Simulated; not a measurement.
# ZnGeN2: band edges up the ladder

Aim: the gap, band edges and levels at named points of ZnGeN2.

Computed with an electronic-structure code (DFT PBEsol, scalar-relativistic, plane waves, PAW, unless a step's input says otherwise).

That is the level of the relaxation; later steps name their own.

2 further runs of the same task are left out: 2 set aside as unsound or not needed.

## 1. Starting point

It takes space group Pna2_1 (No. 33, orthorhombic). Conventional cell: a = 5.445 Å, b = 6.409 Å, c = 5.187 Å, α = 90.00°, β = 90.00°, γ = 90.00°. Around Zn (site symmetry 1) lie 4 N at 2.02 to 2.04 Å. Around Ge (site symmetry 1) lie 4 N at 1.86 to 1.87 Å. N (site symmetry 1) has 2 Ge at 1.87 Å and 2 Zn at 2.03 to 2.04 Å in its first shell of neighbours. Around N (site symmetry 1) lie 2 Ge at 1.86 to 1.87 Å and 2 Zn at 2.02 to 2.03 Å.

Structure file:

```cif
data_structure
_symmetry_space_group_name_H-M 'P 1'
_symmetry_Int_Tables_number 1
_cell_length_a 5.4453
_cell_length_b 6.4093
_cell_length_c 5.1870
_cell_angle_alpha 90.000
_cell_angle_beta 90.000
_cell_angle_gamma 90.000
_cell_volume 181.03
loop_
_atom_site_label
_atom_site_type_symbol
_atom_site_fract_x
_atom_site_fract_y
_atom_site_fract_z
_atom_site_occupancy
Zn1 Zn 0.58402 0.87536 0.00716 1
Zn2 Zn 0.91598 0.37536 0.50716 1
Zn3 Zn 0.41598 0.12464 0.50716 1
Zn4 Zn 0.08402 0.62464 0.00716 1
Ge1 Ge 0.07729 0.12546 0.00744 1
Ge2 Ge 0.92271 0.87454 0.50744 1
Ge3 Ge 0.42271 0.62546 0.50744 1
Ge4 Ge 0.57729 0.37454 0.00744 1
N1 N 0.59667 0.86104 0.39806 1
N2 N 0.40333 0.13896 0.89806 1
N3 N 0.90333 0.36104 0.89806 1
N4 N 0.09667 0.63896 0.39806 1
N5 N 0.56724 0.38863 0.36733 1
N6 N 0.06724 0.11137 0.36733 1
N7 N 0.93276 0.88863 0.86733 1
N8 N 0.43276 0.61137 0.86733 1
```

This cell was relaxed beforehand with the same method: volume 11.31 Å³/atom, gap on the mesh 1.82 eV.

## 2. Band edges over the whole zone

File input.yaml:

```yaml
crystal:
  lattice:
    - [5.4453429794, 0.0, 0.0]
    - [0.0, 6.4093405706, 0.0]
    - [0.0, 0.0, 5.1870376148]
  atoms:
    - { symbol: Zn, position: [0.5840163334, 0.8753609348, 1.0071603594] }
    - { symbol: Zn, position: [0.9159836666, 0.3753609348, 0.5071603594] }
    - { symbol: Zn, position: [0.4159836666, 0.1246390652, 0.5071603594] }
    - { symbol: Zn, position: [0.0840163334, 0.6246390652, 1.0071603594] }
    - { symbol: Ge, position: [0.0772865908, 0.1254632383, 0.0074447392] }
    - { symbol: Ge, position: [0.9227134092, 0.8745367617, 0.5074447392] }
    - { symbol: Ge, position: [0.4227134092, 0.6254632383, 0.5074447392] }
    - { symbol: Ge, position: [0.5772865908, 0.3745367617, 0.0074447392] }
    - { symbol: "N", position: [0.596674334, 0.861041829, 0.3980623738] }
    - { symbol: "N", position: [0.403325666, 0.138958171, 0.8980623738] }
    - { symbol: "N", position: [0.903325666, 0.361041829, 0.8980623738] }
    - { symbol: "N", position: [0.096674334, 0.638958171, 0.3980623738] }
    - { symbol: "N", position: [0.5672351364, 0.3886278165, 0.3673325276] }
    - { symbol: "N", position: [0.0672351364, 0.1113721835, 0.3673325276] }
    - { symbol: "N", position: [0.9327648636, 0.8886278165, 0.8673325276] }
    - { symbol: "N", position: [0.4327648636, 0.6113721835, 0.8673325276] }
basis:
  ecutwfc: 420
kpoints:
  mp_grid: { grid: [6, 4, 6] }
  band_path: { path: [VBM, CBM], npoints: 2 }
hamiltonian:
  xc: pbesol
scf:
  occupations: { method: gaussian, width: 0.02 }
output:
  forces: true
  stress: true
  eigenvalues: true
```

Started as:

```console
dft run input.yaml --threads 8 --pin off --max-ram 22528MiB --backend cpu --events-out ev --progress --plain --runs-dir out
```

The log of the run, shortened:

```text
Warning: RAYON_NUM_THREADS=8 ignored (pool sized by the plan → 8); use --threads N
[...]
Pseudopotentials: kind: paw
Pseudopotential: Zn, paw, valence charge 12, recommended cutoff 420 eV (normal), Zn.paw
Pseudopotential: Ge, paw, valence charge 14, recommended cutoff 420 eV (normal), Ge.paw
Pseudopotential: N, paw, valence charge 5, recommended cutoff 420 eV (normal), N.paw
Functional definition: PBEsol
[...]
Crystal: 16 atoms, lattice volume = 181.033 Å³
Basis set: ecut = 420 eV, 3555 PW (Γ), exchange–correlation on 80×90×72 points (8 copies of the dense FFT grid, shifted against one another)
Bands: 88, of which v1, the nominal top of the filled ones, is band 72 counted from 1 (71 counted from 0)
Symmetry: 4 space group operations
Space group: Pna21 (ITA 33), of the structure as read, at distance tolerance 5.7e-5 Å
k-points: 48 of 144 (time reversal used)
[...]
SCF iter   1: F=—  HF=-33170.318390 eV  |F-HF|=—  |Δ(HF+E_count)|=         —  Δρ=1.23e-2  dr2=2.59e-1  ethr=1.77e-3  ⟨swp⟩=6.0  Hψ=16801  notcnv=0  defer=34
[...]
SCF iter   8: F=-33170.238747 eV  HF=-33170.238747 eV  |F-HF|=1.22e-9  |Δ(HF+E_count)|=   2.22e-7  Δρ=4.22e-6  dr2=3.44e-8  ethr=6.94e-11  ⟨swp⟩=9.2  Hψ=18008  notcnv=0
[...]
NSCF: frozen V_eff on 64 k-points
NSCF: frozen V_eff on 64 k-points
NSCF: frozen V_eff on 52 k-points
NSCF: frozen V_eff on 8 k-points
NSCF: frozen V_eff on 7 k-points
NSCF: frozen V_eff on 7 k-points
NSCF: frozen V_eff on 7 k-points
NSCF: frozen V_eff on 7 k-points
NSCF: frozen V_eff on 3 k-points
SCF converged after 8 iterations
Free energy (F): -33170.238747 eV
[...]
E sigma→0 (E₀):  -33170.238747 eV
Fermi energy:    10.635812 eV
[...]
--- Forces (eV/Å), atoms counted from 1 ---
  atom   1  Zn     0.00055433    -0.00179225    -0.00134329
  atom   2  Zn    -0.00055433    -0.00179225    -0.00134329
  atom   3  Zn    -0.00055433     0.00179225    -0.00134329
  atom   4  Zn     0.00055433     0.00179225    -0.00134329
  atom   5  Ge    -0.00356299    -0.00336671    -0.00133836
  atom   6  Ge     0.00356299     0.00336671    -0.00133836
  atom   7  Ge     0.00356299    -0.00336671    -0.00133836
  atom   8  Ge    -0.00356299     0.00336671    -0.00133836
[...]
--- Stress (GPa, compression-positive) ---
        0.031382      -0.000000       0.000000
       -0.000000       0.001734       0.000000
        0.000000       0.000000       0.029579
  P = ⅓ Tr σ = 0.0209 GPa (0.209 kbar)
--- Band table (eV; the first three rows and the last of 48) ---
[...]
```

Wall time 65 s (8 threads of AMD EPYC (Zen 3), shared host); peak memory 1.5 GiB.

## 3. Levels with PBEsol on the hybrid's mesh

Changes to input.yaml since step 2:

```diff
@@ -25,4 +25,14 @@
 kpoints:
-  mp_grid: { grid: [6, 4, 6] }
-  band_path: { path: [VBM, CBM], npoints: 2 }
+  mp_grid: { grid: [4, 2, 4] }
+  band_path:
+    path:
+      - [0.0, 0.0, 0.0]
+      - [0.5, 0.0, 0.0]
+      - [0.5, 0.5, 0.0]
+      - [0.0, 0.5, 0.0]
+      - [0.0, 0.0, 0.5]
+      - [0.5, 0.0, 0.5]
+      - [0.5, 0.5, 0.5]
+      - [0.0, 0.5, 0.5]
+    npoints: 1
 hamiltonian:
@@ -31,2 +41,3 @@
   occupations: { method: gaussian, width: 0.02 }
+  n_extra_bands: 11
 output:
```

Started as:

```console
dft run input.yaml --threads 8 --pin off --max-ram 22528MiB --backend cpu --events-out ev --progress --plain --runs-dir out
```

The log of the run:

```text
Warning: RAYON_NUM_THREADS=8 ignored (pool sized by the plan → 8); use --threads N
scf.n_extra_bands = 11 over 72 filled bands (N_el = 144.0): the run solves 83 bands
Engine: dft, x86_64-unknown-linux-gnu
[... 5 set-up lines as earlier in the session ...]
  exchange = pbesol_x
  correlation = pbesol_c
Crystal: 16 atoms, lattice volume = 181.033 Å³
Basis set: ecut = 420 eV, 3555 PW (Γ), exchange–correlation on 80×90×72 points (8 copies of the dense FFT grid, shifted against one another)
Bands: 83, of which v1, the nominal top of the filled ones, is band 72 counted from 1 (71 counted from 0)
[... 2 set-up lines as earlier in the session ...]
k-points: 18 of 32 (time reversal used)
Non-local potential: Zn, projectors of the file, l = 0: 2, l = 1: 2, l = 2: 3, l = 3: 1
Non-local potential: Ge, projectors of the file, l = 0: 2, l = 1: 2, l = 2: 3, l = 3: 1
Non-local potential: N, projectors of the file, l = 0: 2, l = 1: 2, l = 2: 1
PAW form: soft (Blöchl's): semilocal exchange-correlation on the pseudo side does not see the compensation charge
PAW frozen core: Zn, regenerated for the run's functional, and the local potential with it (the file was generated under x = pbe(κ = 0.804, μ = 0.2195149727645171), c = pbe(β = 0.06672455060314922))
PAW frozen core: Ge, regenerated for the run's functional, and the local potential with it (the file was generated under x = pbe(κ = 0.804, μ = 0.2195149727645171), c = pbe(β = 0.06672455060314922))
PAW frozen core: N, regenerated for the run's functional, and the local potential with it (the file was generated under x = pbe(κ = 0.804, μ = 0.2195149727645171), c = pbe(β = 0.06672455060314922))
PAW one-centre angular grid: Zn, 590 points (default); XC on 64 Gauss nodes
PAW one-centre angular grid: Ge, 590 points (default); XC on 64 Gauss nodes
PAW one-centre angular grid: N, 110 points (default); XC on 64 Gauss nodes
Initial density: superposition of atomic densities (neutral atoms: chi_scale 0, normalization atom), corrected by the library's trained network
Initial wavefunctions: pseudopotential atomic-orbital guess
Functional: x = pbesol(κ = 0.804, μ = 0.12345679012345678), c = pbesol(β = 0.046)
SCF iter   1: F=—  HF=-33170.247186 eV  |F-HF|=—  |Δ(HF+E_count)|=         —  Δρ=1.19e-2  dr2=2.40e-1  ethr=1.77e-3  ⟨swp⟩=6.3  Hψ=5932  notcnv=0  defer=2
preconditioner: auto → Resta (q_TF=auto, 2.626 Å⁻¹)  ε∞=5.0  [insulator: Δε(μ)=1.738 eV  Ē_g=16.465 eV  σ=0.020 eV  W_gap=1.00  n_scr=60 (ndim 8)  ℏωp=33.1 eV  f_vac=0.006  D(μ)=0.00/eV (n_scr^D=0)  ε∞_Penn≈5.0]
SCF iter   2: F=—  HF=-33170.173360 eV  |F-HF|=—  |Δ(HF+E_count)|=   7.38e-2  Δρ=1.82e-3  dr2=6.46e-3  ethr=1.67e-4  ⟨swp⟩=2.0  Hψ=2646  notcnv=0  defer=78
SCF iter   3: F=—  HF=-33170.172000 eV  |F-HF|=—  |Δ(HF+E_count)|=   1.36e-3  Δρ=1.12e-3  dr2=1.59e-3  ethr=4.49e-6  ⟨swp⟩=2.0  Hψ=2832  notcnv=0  defer=78
SCF iter   4: F=—  HF=-33170.171844 eV  |F-HF|=—  |Δ(HF+E_count)|=   1.55e-4  Δρ=4.85e-4  dr2=3.61e-4  ethr=1.11e-6  ⟨swp⟩=2.0  Hψ=2144  notcnv=0  defer=78
SCF iter   5: F=—  HF=-33170.171792 eV  |F-HF|=—  |Δ(HF+E_count)|=   5.22e-5  Δρ=1.22e-4  dr2=2.90e-5  ethr=2.51e-7  ⟨swp⟩=2.0  Hψ=2162  notcnv=0  defer=78
SCF iter   6: F=—  HF=-33170.171850 eV  |F-HF|=—  |Δ(HF+E_count)|=   5.78e-5  Δρ=8.59e-5  dr2=8.31e-6  ethr=2.01e-8  ⟨swp⟩=2.0  Hψ=2617  notcnv=0  defer=78
SCF iter   7: F=—  HF=-33170.171855 eV  |F-HF|=—  |Δ(HF+E_count)|=   4.88e-6  Δρ=1.35e-5  dr2=2.60e-7  ethr=5.77e-9  ⟨swp⟩=2.1  Hψ=2157  notcnv=0  defer=78
SCF iter   8: F=-33170.171855 eV  HF=-33170.171855 eV  |F-HF|=3.46e-9  |Δ(HF+E_count)|=   2.03e-7  Δρ=3.90e-6  dr2=2.93e-8  ethr=6.94e-11  ⟨swp⟩=10.1  Hψ=6252  notcnv=0
SCF 1 converged in 8 iterations: F = -33170.171855 eV  dr2 = 2.93e-8
NSCF: frozen V_eff on 8 k-points
SCF converged after 8 iterations
Free energy (F): -33170.171855 eV
Harris-Foulkes:  -33170.171855 eV  (|F-HF|=3.46e-9)
Internal energy: -33170.171855 eV  (E = F + TS)
E sigma→0 (E₀):  -33170.171855 eV
Fermi energy:    10.640204 eV
--- Per-component energies (eV) ---
  E_band       = -159.674890
  E_kinetic    = 2018.805775
  E_local      = -16634.252385  (includes V_loc(G=0)·N_el)
  E_nonlocal   = 4533.597629
  E_hartree    = 7012.119091
  E_xc         = -1318.519993
  E_vxc        = -1077.824312  (∫ρ·V_xc dr)
  E_paw        = -16080.319418  (= ΣΔE_a)
  E_vpaw       = -3024.250677  (= ΣTr[D̂ρ^β])
  E_aug_tail   = 0.000200  (compensation charges beyond the density's cutoff)
  E_ewald      = -12708.688709
  E_core_change = 7.085955  (= ΣΔE_core)
  E_smearing   = -0.000000  (= −TS)
  E_closure    = 0.000000  (closes the sum)
  Σ components = -33170.171855   (vs F -33170.171855, Δ=0.00e0)
--- Forces (eV/Å), atoms counted from 1 ---
  atom   1  Zn     0.00630748    -0.00342543     0.00090490
  atom   2  Zn    -0.00630748    -0.00342543     0.00090490
  atom   3  Zn    -0.00630748     0.00342543     0.00090490
  atom   4  Zn     0.00630748     0.00342543     0.00090490
  atom   5  Ge    -0.00086107    -0.00567081     0.00050217
  atom   6  Ge     0.00086107     0.00567081     0.00050217
  atom   7  Ge     0.00086107    -0.00567081     0.00050217
  atom   8  Ge    -0.00086107     0.00567081     0.00050217
  atom   9  N      0.00985989    -0.00820849     0.01180861
  atom  10  N     -0.00985989     0.00820849     0.01180861
  atom  11  N     -0.00985989    -0.00820849     0.01180861
  atom  12  N      0.00985989     0.00820849     0.01180861
  atom  13  N     -0.00995427     0.01071428    -0.01322154
  atom  14  N     -0.00995427    -0.01071428    -0.01322154
  atom  15  N      0.00995427     0.01071428    -0.01322154
  atom  16  N      0.00995427    -0.01071428    -0.01322154
  max |Σ_I F_I| component: 2.34e-5 eV/Å
--- Stress (GPa, compression-positive) ---
       -0.102091      -0.000000       0.000000
       -0.000000       0.215887       0.000000
        0.000000       0.000000      -0.081241
  P = ⅓ Tr σ = 0.0109 GPa (0.109 kbar)
--- Band table (eV; the first three rows and the last of 18) ---
  k-point 0: bands = ["-14.2758", "-14.2740", "-14.2662", "-14.2558", "-14.2537", "-14.2224", "-14.2179", "-14.1850", "-14.1824", "-14.1754", "-14.1705", "-14.1690", "-14.1297", "-14.1160", "-14.1139", "-14.1008", "-14.0997", "-14.0995", "-14.0921", "-14.0858", "-7.0510", "-5.4030", "-5.3454", "-4.0874", "-4.0819", "-3.8111", "-3.6728", "-3.6648", "0.6115", "1.7518", "2.4407", "3.4247", "3.5853", "3.6075", "3.7297", "3.8549", "3.9973", "4.1557", "4.2183", "4.2490", "4.2492", "4.3414", "4.4088", "4.4432", "4.4920", "4.4990", "4.5420", "4.5556", "4.5918", "4.7113", "4.7379", "4.7754", "5.0931", "5.2861", "5.4805", "5.5036", "5.5239", "5.9549", "6.4525", "6.5591", "6.5599", "7.2673", "7.7684", "7.7746", "7.7874", "7.9702", "8.9721", "9.0274", "9.2007", "9.6363", "9.6777", "9.7332", "11.5472", "13.9110", "14.6617", "14.9509", "15.3391", "15.3612", "15.4222", "16.1369", "16.2531", "16.9683", "17.4211"]
  k-point 1: bands = ["-14.2730", "-14.2691", "-14.2671", "-14.2561", "-14.2535", "-14.2277", "-14.2159", "-14.1880", "-14.1813", "-14.1748", "-14.1715", "-14.1708", "-14.1246", "-14.1128", "-14.1118", "-14.1040", "-14.1017", "-14.0990", "-14.0939", "-14.0875", "-6.8281", "-5.5753", "-5.2028", "-4.1719", "-4.0209", "-4.0008", "-3.8233", "-3.7756", "0.7232", "1.9465", "2.1792", "3.0024", "3.5053", "3.5801", "3.5940", "3.9714", "4.1692", "4.1693", "4.1711", "4.1825", "4.2775", "4.4013", "4.4274", "4.4586", "4.5116", "4.5915", "4.5931", "4.6459", "4.6759", "4.7783", "4.7903", "4.9139", "4.9383", "5.1967", "5.3949", "5.6233", "5.8766", "5.9533", "6.1208", "6.6797", "7.3881", "7.4099", "7.7253", "7.8494", "8.1814", "8.3312", "8.5669", "8.7423", "9.1812", "9.2213", "9.5340", "9.6078", "12.6880", "13.7729", "13.9221", "14.6377", "15.4174", "15.5953", "15.6409", "15.7668", "16.8472", "16.9370", "17.1191"]
  k-point 2: bands = ["-14.2699", "-14.2699", "-14.2577", "-14.2577", "-14.2467", "-14.2467", "-14.2015", "-14.2015", "-14.1753", "-14.1753", "-14.1733", "-14.1733", "-14.1136", "-14.1136", "-14.1065", "-14.1065", "-14.1050", "-14.1050", "-14.0915", "-14.0915", "-6.2319", "-6.2319", "-4.6599", "-4.6599", "-4.0338", "-4.0338", "-3.9005", "-3.9005", "1.1913", "1.1913", "2.5898", "2.5898", "3.4870", "3.4870", "3.7280", "3.7280", "4.1489", "4.1489", "4.1656", "4.1656", "4.3195", "4.3195", "4.4386", "4.4386", "4.5793", "4.5793", "4.7106", "4.7106", "4.8050", "4.8050", "4.9491", "4.9491", "5.1078", "5.1078", "5.8470", "5.8470", "6.1845", "6.1845", "6.3049", "6.3049", "7.1787", "7.1787", "7.7283", "7.7283", "8.4341", "8.4341", "8.8210", "8.8210", "9.2868", "9.2868", "9.3546", "9.3546", "13.6911", "13.6911", "13.9728", "13.9728", "15.2882", "15.2882", "15.4450", "15.4450", "17.0700", "17.0700", "17.2949"]
  k-point 17: bands = ["-14.2741", "-14.2741", "-14.2654", "-14.2654", "-14.2236", "-14.2236", "-14.2205", "-14.2205", "-14.1769", "-14.1769", "-14.1621", "-14.1621", "-14.1189", "-14.1189", "-14.1134", "-14.1134", "-14.0941", "-14.0941", "-14.0911", "-14.0911", "-5.4549", "-5.4549", "-5.4270", "-5.4270", "-4.1684", "-4.1684", "-4.1488", "-4.1488", "1.9360", "1.9360", "2.2810", "2.2810", "3.5180", "3.5180", "3.7968", "3.7968", "4.1436", "4.1436", "4.1715", "4.1715", "4.4383", "4.4383", "4.5234", "4.5234", "4.5470", "4.5470", "4.7193", "4.7193", "4.9536", "4.9536", "5.0016", "5.0016", "5.4427", "5.4427", "5.5626", "5.5626", "6.5547", "6.5547", "6.6712", "6.6712", "7.3615", "7.3615", "7.3785", "7.3785", "8.0061", "8.0061", "8.3866", "8.3866", "8.7079", "8.7079", "8.8690", "8.8690", "14.5282", "14.5282", "14.7808", "14.7808", "15.0707", "15.0707", "15.2018", "15.2018", "16.7453", "16.7453", "16.7777"]
```

Wall time 10 s (8 threads of AMD EPYC (Zen 3), shared host); peak memory 1.1 GiB.

Levels at named points, in eV from the top of the last band filled by count:

| point | band 70 | band 71 | band 72 | band 73 | band 74 | band 75 |
| --- | --- | --- | --- | --- | --- | --- |
| Γ | -0.10 | -0.06 | 0.00 | 1.81 | 4.18 | 4.93 |
| X | -0.57 | -0.28 | -0.28 | 4.08 | 4.08 | 4.70 |
| S | -0.76 | -0.74 | -0.74 | 4.73 | 4.73 | 5.13 |
| Y | -0.64 | -0.41 | -0.41 | 3.84 | 3.84 | 5.06 |
| Z | -0.45 | -0.38 | -0.38 | 3.96 | 3.96 | 4.24 |
| U | -0.78 | -0.78 | -0.78 | 4.20 | 4.20 | 4.20 |
| R | -1.03 | -0.86 | -0.86 | 4.80 | 4.80 | 5.05 |
| T | -0.95 | -0.54 | -0.54 | 4.80 | 4.80 | 5.20 |

(Continued in part 2 of 2.)
